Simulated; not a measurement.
## Settings compared: TiCl2

Launch command:

```bash
dft run input.yaml --threads 1 --pin off --max-ram 2560MiB --backend cpu --events-out ev --progress --plain --runs-dir out
```

input.yaml:

```yaml
crystal:
  lattice:
    - [6.17900016, 0.0, 0.0]
    - [0.0, 6.17900016, 0.0]
    - [0.0, 0.0, 4.06177611]
  atoms:
    - { symbol: Ti, position: [0.0, 0.0, 0.0], spin: 1.6 }
    - { symbol: Ti, position: [0.5, 0.5, 0.5], spin: 1.6 }
    - { symbol: Cl, position: [0.304, 0.304, 0.0] }
    - { symbol: Cl, position: [0.696, 0.696, 0.0] }
    - { symbol: Cl, position: [0.804, 0.196, 0.5] }
    - { symbol: Cl, position: [0.196, 0.804, 0.5] }
kpoints:
  mp_grid: { grid: [3, 3, 5], shift: [0, 0, 0] }
magnetization:
  spin_polarized: true
scf:
  occupations: { method: fermi_dirac }
hamiltonian:
  pseudopotentials: { kind: paw }
  xc: pbe
basis:
  ecutwfc: 420
output:
  forces: true
  stress: true
  eigenvalues: true
relax:
  max_steps: 40
  cell: {}
```

Origin of the cell: a known structure type with other elements, at an estimated volume, so it need not be a known compound.

The smearing width isn't typed, so it takes its default of 0.1 eV.

Output of this run (shortened):

```
Pseudopotentials: kind: paw
Pseudopotential: Ti, paw, valence charge 12, recommended cutoff 420 eV (normal), Ti.paw
Pseudopotential: Cl, paw, valence charge 7, recommended cutoff 420 eV (normal), Cl.paw
Functional definition: PBE
  exchange = pbe_x(kappa = kappa, mu = beta*pi^2/3)
  correlation = pbe_c(beta = beta)
Crystal: 6 atoms, lattice volume = 155.079 Å³
Basis set: ecut = 420 eV, 3033 PW (Γ), exchange–correlation on 90×90×60 points (8 copies of the dense FFT grid, shifted against one another)
Bands: 34, of which v1, the nominal top of the filled ones, is band 26 counted from 1 (25 counted from 0)
Symmetry: 16 space group operations
Space group: P42/mnm (ITA 136), of the structure as read, at distance tolerance 5.4e-5 Å
Magnetic group: BNS 136.495 (UNI 1155), of the structure as read, at distance tolerance 5.4e-5 Å
[… 6 lines left out …]
Initial density: superposition of atomic densities (chi_scale 0.1, normalization cell, long waves kept (reshape's long-wave potential 0.00 eV rms))
Starting moments: Σ|m| = 3.2 μB on 2 of 6 sites
Functional: x = pbe(κ = 0.804, μ = 0.219515), c = pbe(β = 0.066725)
SCF iter   1: F=—  HF=-9326.623553 eV  Δρ=6.10e-2  dr2=1.63e1  dr2_m=6.52e-1  M=3.964 μB ∫|m|=4.109 μB
SCF iter   2: F=—  HF=-9325.895680 eV  Δρ=3.42e-2  dr2=5.49e0  dr2_m=2.44e-1  M=3.998 μB ∫|m|=4.157 μB
SCF iter   3: F=—  HF=-9325.139200 eV  Δρ=8.77e-3  dr2=4.70e-1  dr2_m=1.57e-2  M=4.000 μB ∫|m|=4.175 μB
SCF iter   4: F=—  HF=-9325.039392 eV  Δρ=4.16e-3  dr2=7.75e-2  dr2_m=2.59e-3  M=4.000 μB ∫|m|=4.179 μB
SCF iter   5: F=—  HF=-9325.061916 eV  Δρ=1.41e-3  dr2=1.04e-2  dr2_m=6.36e-4  M=4.000 μB ∫|m|=4.182 μB
[… 2 lines left out …]
SCF iter   8: F=—  HF=-9325.069131 eV  Δρ=1.00e-4  dr2=3.06e-5  dr2_m=2.62e-6  M=4.000 μB ∫|m|=4.172 μB
SCF iter   9: F=—  HF=-9325.069151 eV  Δρ=6.96e-5  dr2=9.15e-6  dr2_m=1.22e-6  M=4.000 μB ∫|m|=4.173 μB
SCF iter  10: F=—  HF=-9325.069156 eV  Δρ=3.17e-5  dr2=2.47e-6  dr2_m=2.59e-7  M=4.000 μB ∫|m|=4.172 μB
SCF iter  11: F=—  HF=-9325.069159 eV  Δρ=6.28e-6  dr2=7.88e-8  dr2_m=1.16e-8  M=4.000 μB ∫|m|=4.172 μB
SCF iter  12: F=-9325.069159 eV  HF=-9325.069159 eV  Δρ=2.12e-6  dr2=1.31e-8  dr2_m=9.15e-10  M=4.000 μB ∫|m|=4.172 μB
relax step   1: F+E_penalty+E_count = -9325.069159 eV  Δ(F+E_penalty+E_count) = +0.000e0 eV  max|allowed force component| = 4.345e-2 eV/Å  Δτ_max = 0.0000 Å  P = -5.489 GPa  Ω = 155.079 Å³  ( […]
relax step   2: F+E_penalty+E_count = -9325.498675 eV  Δ(F+E_penalty+E_count) = -4.295e-1 eV  max|allowed force component| = 4.450e-2 eV/Å  Δτ_max = 0.0122 Å  P = -1.327 GPa  Ω = 136.875 Å³ […]
relax step   3: F+E_penalty+E_count = -9325.531720 eV  Δ(F+E_penalty+E_count) = -3.305e-2 eV  max|allowed force component| = 2.694e-2 eV/Å  Δτ_max = 0.0396 Å  P = +0.582 GPa  Ω = 131.265 Å³ […]
relax step   4: F+E_penalty+E_count = -9325.544541 eV  Δ(F+E_penalty+E_count) = -1.282e-2 eV  max|allowed force component| = 3.835e-2 eV/Å  Δτ_max = 0.0145 Å  P = +0.108 GPa  Ω = 132.210 Å³ […]
relax step   5: F+E_penalty+E_count = -9325.548847 eV  Δ(F+E_penalty+E_count) = -4.306e-3 eV  max|allowed force component| = 8.849e-3 eV/Å  Δτ_max = 0.0136 Å  P = -0.017 GPa  Ω = 132.286 Å³ […]
relax step   6: F+E_penalty+E_count = -9325.550396 eV  Δ(F+E_penalty+E_count) = -1.549e-3 eV  max|allowed force component| = 3.420e-3 eV/Å  Δτ_max = 0.0080 Å  P = +0.010 GPa  Ω = 132.402 Å³ […]
relax step   7: F+E_penalty+E_count = -9325.548749 eV  Δ(F+E_penalty+E_count) = +1.647e-3 eV  max|allowed force component| = 3.583e-3 eV/Å  Δτ_max = 0.0000 Å  P = +0.014 GPa  Ω = 132.402 Å³  stress off target by 4.66e-2 GPa […]
SCF 7 converged in 8 iterations: F = -9325.548749 eV  dr2 = 1.25e-11
basis re-selected at this cell: Δ(F+E_penalty+E_count) = +1.647e-3 eV, ΔP = +0.005 GPa vs the last step (what re-selecting the basis moved, of the pressure what is left beyond the Pulay corre […]
SCF converged after 8 iterations
Magnetization: 3.9846 μB (27.9923 up, 24.0077 down)
Absolute magnetization: 4.0885 μB (∫|ρ↑−ρ↓|, with the PAW one-centre terms)
Spin contamination: 0.0140 ħ² per cell (⟨S²⟩ above its minimum at these occupations)
Per-site moments (μB) at R_I (Å): [(1.472254, 1.036680), (1.472254, 1.036680), (0.008653, 1.036680), (0.008653, 1.036680), (0.008653, 1.036680), (0.008653, 1.036680)]
Free energy (F): -9325.548749 eV
Harris-Foulkes:  -9325.548749 eV  (|F-HF|=1.82e-12)
Internal energy: -9325.407157 eV  (E = F + TS)
E sigma→0 (E₀):  -9325.477953 eV
Entropy (-TS):   -0.141593 eV (-23.599 meV/atom)
Fermi energy:    7.677161 eV
--- Per-component energies (eV) ---
  E_band       = -508.485219
  E_kinetic    = 1190.998285
  E_local      = -3429.465416  (includes V_loc(G=0)·N_el)
  E_nonlocal   = 138.789267
  E_hartree    = 1328.595150
  E_xc         = -622.383996
  E_vxc        = -730.685522  (∫ρ·V_xc dr)
  E_paw        = -4736.975605  (= ΣΔE_a)
  E_vpaw       = -335.312540  (= ΣTr[D̂ρ^β])
  E_aug_tail   = 0.000590  (compensation charges beyond the density's cutoff)
  E_ewald      = -3194.965432
  E_smearing   = -0.141593  (= −TS)
  Σ components = -9325.548749   (vs F -9325.548749, Δ=0.00e0)
--- Forces (eV/Å), atoms counted from 1 ---
  atom   1  Ti     0.000000    -0.000000     0.000000
  atom   2  Ti     0.000000     0.000000     0.000000
  atom   3  Cl    -0.003583    -0.003583     0.000000
  atom   4  Cl     0.003583     0.003583     0.000000
  atom   5  Cl    -0.003583     0.003583     0.000000
  atom   6  Cl     0.003583    -0.003583     0.000000
  max |Σ_I F_I| component: 4.34e-18 eV/Å
--- Stress (GPa, compression-positive) ---
       -0.001552       0.000000       0.000000
        0.000000      -0.001552       0.000000
        0.000000       0.000000       0.046564
  P = ⅓ Tr σ = 0.0145 GPa (0.145 kbar)
--- Relaxed structure (6 steps of the walk, 6 accepted, 1 SCFs on fresh bases) ---
  F+E_penalty+E_count = -9325.548749 eV   max|allowed force component| = 3.583e-3 eV/Å   (the final SCF, on the basis selected at the relaxed cell)
  cell:  # Å, volume = 132.4017 Å³
    - [6.057416, 0.0, 0.0]
    - [0.0, 6.057416, 0.0]
    - [0.0, 0.0, 3.608434]
  atoms:
    - { symbol: Ti, position: [-2.339e-19, 0.0, 0.0] }
    - { symbol: Ti, position: [0.5, 0.5, 0.5] }
    - { symbol: Cl, position: [0.295773, 0.295773, 0.0] }
    - { symbol: Cl, position: [0.704227, 0.704227, 0.0] }
    - { symbol: Cl, position: [0.795773, 0.204227, 0.5] }
    - { symbol: Cl, position: [0.204227, 0.795773, 0.5] }
```

The same input was run again with these changes:

1. `kpoints.mp_grid.shift` [0, 0, 0] → [0.5, 0.5, 0.5]; `scf.mixing.algorithm` default → msr1; `scf.mixing.beta` default → 0.05
2. `scf.initial_density.chi_scale` default → 0.0
3. `scf.occupations.method` fermi_dirac → methfessel_paxton; `scf.occupations.width` default → 0.001
4. `relax.f_tol` default → 0.005; `relax.max_displacement` default → 0.3

| run | end | SCF iterations | volume (Å³/atom) | max force component (eV/Å) | moment (μB) | ΔE(σ→0) (meV/atom) |
| --- | --- | --- | --- | --- | --- | --- |
| base | converged | 55 | 22.07 | 0.004 | 3.98 | 0 |
| 1 | converged | 61 | 22.12 | 0.000 | 4.00 | 2.45 |
| 2 | converged | 52 | 22.07 | 0.004 | 3.98 | 0.00 |
| 3 | converged | 41 | 22.20 | 0.001 | 4.00 | 11.08 |
| 4 | converged | 61 | 22.07 | 0.000 | 3.99 | 0.03 |

Energies are compared only where functional, datasets, charge and starting cell are the same.

Caveats of the base run: one start, so the magnetic state may not be the lowest; the k mesh is coarse if the cell is a metal; the relaxation held the start's symmetry, so the end may be a saddle point.

The base run took 33 s of wall time on 1 CPU thread(s) of a shared host, from the program's own first density.
